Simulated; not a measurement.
Density of states of a CoAgIrPt cell (elements on a fcc lattice, relaxed), per eV and atom, broadened by Gaussian smearing of width 0.1 eV and averaged over bins of 0.3 eV, from 8 eV under the Fermi level at most up to where the solved bands end.

Method: DFT PBE, scalar-relativistic, plane waves, PAW.

Settings: cutoff 420 eV, Γ-centred mesh 5×5×5 on the computed 16-atom cell, Gaussian smearing of 0.10 eV; collinear spin from starting moments 2.09 2.12 2.06 2.03 0 0 0 0 0.59 0.43 0 0.53 0.28 0.27 0.27 0.27 μB.

```xyz
16
Lattice="-3.9053 3.8777 -3.9206 3.9135 3.8706 3.9053 3.9015 -3.8624 -3.9014" Properties=species:S:1:pos:R:3 pbc="T T T"
Co    1.9326   -1.8842   -3.9699
Co    3.9228   -1.8455   -1.9064
Co    1.8748    1.9055   -3.8614
Co   -1.8845    1.9133   -3.8602
Ag    1.9908    3.9635   -1.9986
Ag    3.8863    3.8660   -3.9056
Ag    0.0159    5.8123   -1.9251
Ag    1.9171    0.0417   -5.8725
Ir    2.0158    0.0099   -1.9913
Ir    3.9109    1.8491   -1.9043
Ir    1.9666    1.9736   -0.0533
Ir    5.7867    0.0178   -2.0114
Pt    0.0165    0.0203   -3.9008
Pt    0.0095    3.8086   -3.9826
Pt   -0.0197    1.9123   -1.9681
Pt    3.8820   -0.0599   -3.8566
```

```csv
E − E_F (eV),total,Ag 4d,Pt 5d,Co 3d,Ir 5d
-7.90,0.096,0.003,0.003,0.001,0.002
-7.60,0.111,0.006,0.005,0.001,0.004
-7.30,0.173,0.013,0.010,0.002,0.008
-7.00,0.228,0.030,0.022,0.004,0.021
-6.70,0.475,0.103,0.080,0.011,0.075
-6.40,0.854,0.266,0.165,0.024,0.146
-6.10,1.449,0.571,0.289,0.045,0.266
-5.80,1.733,0.778,0.363,0.062,0.294
-5.50,1.633,0.795,0.377,0.070,0.239
-5.20,1.505,0.737,0.350,0.072,0.237
-4.90,1.484,0.699,0.342,0.082,0.266
-4.60,1.527,0.717,0.359,0.091,0.262
-4.30,1.538,0.679,0.385,0.109,0.258
-4.00,1.440,0.539,0.417,0.131,0.251
-3.70,1.538,0.531,0.441,0.166,0.280
-3.40,1.534,0.412,0.465,0.214,0.317
-3.10,1.560,0.293,0.480,0.317,0.350
-2.80,1.480,0.188,0.398,0.434,0.343
-2.50,1.468,0.148,0.376,0.487,0.336
-2.20,1.497,0.131,0.350,0.562,0.341
-1.90,1.535,0.115,0.302,0.661,0.342
-1.60,1.376,0.092,0.299,0.543,0.328
-1.30,1.207,0.070,0.270,0.460,0.299
-1.00,1.160,0.063,0.243,0.434,0.316
-0.70,1.250,0.060,0.252,0.457,0.382
-0.40,1.384,0.053,0.246,0.605,0.387
-0.10,1.166,0.041,0.191,0.510,0.336
0.20,1.234,0.041,0.176,0.531,0.386
0.50,1.127,0.027,0.171,0.503,0.321
0.80,0.723,0.014,0.107,0.281,0.224
1.10,0.394,0.009,0.051,0.090,0.104
```

The columns after the total are the largest Löwdin projections on the valence shells of the potentials, so they needn't add up, and the weight of a shell that a potential lacks goes to other orbitals. The cell has no gap on the mesh.

Spin-orbit coupling is left out, which matters for the bands of heavy elements.

Cost: 2 runs of about 63 core-minutes in all (earlier runs that led there not counted), on Arm Neoverse V2 (shared hosts).